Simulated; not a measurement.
The calculation used an electronic-structure code, DFT PBE, scalar-relativistic, plane waves, PAW, and for the lanthanide a 4f-in-core norm-conserving potential. Cutoff 660 eV, Γ-centred meshes of about 0.25 Å⁻¹ or finer for metals and 0.3 Å⁻¹ for insulators (2π included), Gaussian smearing. No spin polarisation.

Temperature and zero-point effects are left out.

Two forms of Pr₂B were relaxed alike.

1. Space group Pnnm (No. 58), orthorhombic, a = 6.604 Å, b = 6.713 Å, c = 3.757 Å. Pr has 3 B at 2.73–2.76 Å and 12 Pr at 3.76–4.18 Å; around B lie 6 Pr at 2.73–2.76 Å.

2. Space group Cmcm (No. 63), orthorhombic, a = 3.817 Å, b = 12.000 Å, c = 6.715 Å. Pr on a site of symmetry 2/m has 4 B at 2.84 Å, 2 Pr at 3.36 Å and 8 Pr at 3.65–3.82 Å; Pr on a site of symmetry m2m is surrounded by 2 B at 2.74 Å, 12 Pr at 3.65–3.89 Å and 2 B at 3.67 Å; B has 6 Pr at 2.74–2.84 Å.

Problem. Which would you expect to be lower, and how large is the difference?

Solution. Cell 2 is lower, by 19 meV/atom. Cell 1 has the anti-CaCl2 type, space group Pnnm (No. 58), 27.8 Å³/atom and no gap on its mesh; cell 2 has space group Cmcm (No. 63), 25.6 Å³/atom and no gap. Counting B atoms around Pr (those within 1.25 times the shortest such distance or 1.15 times the sum of covalent radii; a slash parts the counts of unlike sites), cell 1 has Pr 3 and cell 2 has Pr 2/4. The denser one is the lower, and pressure would at first widen the difference. Even the lower one lies +0.19 eV/atom against the reference forms of the elements (uncorrected), so neither is stable at this level. Both come from trial cells of a structure search, whose lowest cell (C2/m, 28.0 Å³/atom) lies 38 meV/atom below the lower of the two.

The k mesh leaves some 4 meV/atom of noise in the energy of each metallic cell. Cells relaxed within their symmetry can be saddle points. Some structure types and database cells were kept out of the candidates from the start, so a known form may be missing.

The lanthanide is trivalent by construction, without f bands, f moments or other valences.

Run times: 3 of the runs behind this (PBE cell relaxation; inputs of 3 to 6 atoms) took 1.9 to 5.8 min of wall time each, on one thread of Intel Xeon Platinum 8488C (Sapphire Rapids). Launch command: `dft run input.yaml --threads 1 --pin off --max-ram 2816MiB --backend cpu --events-out ev --progress --plain --runs-dir out`. The hosts were shared with other jobs. The program was a development build.
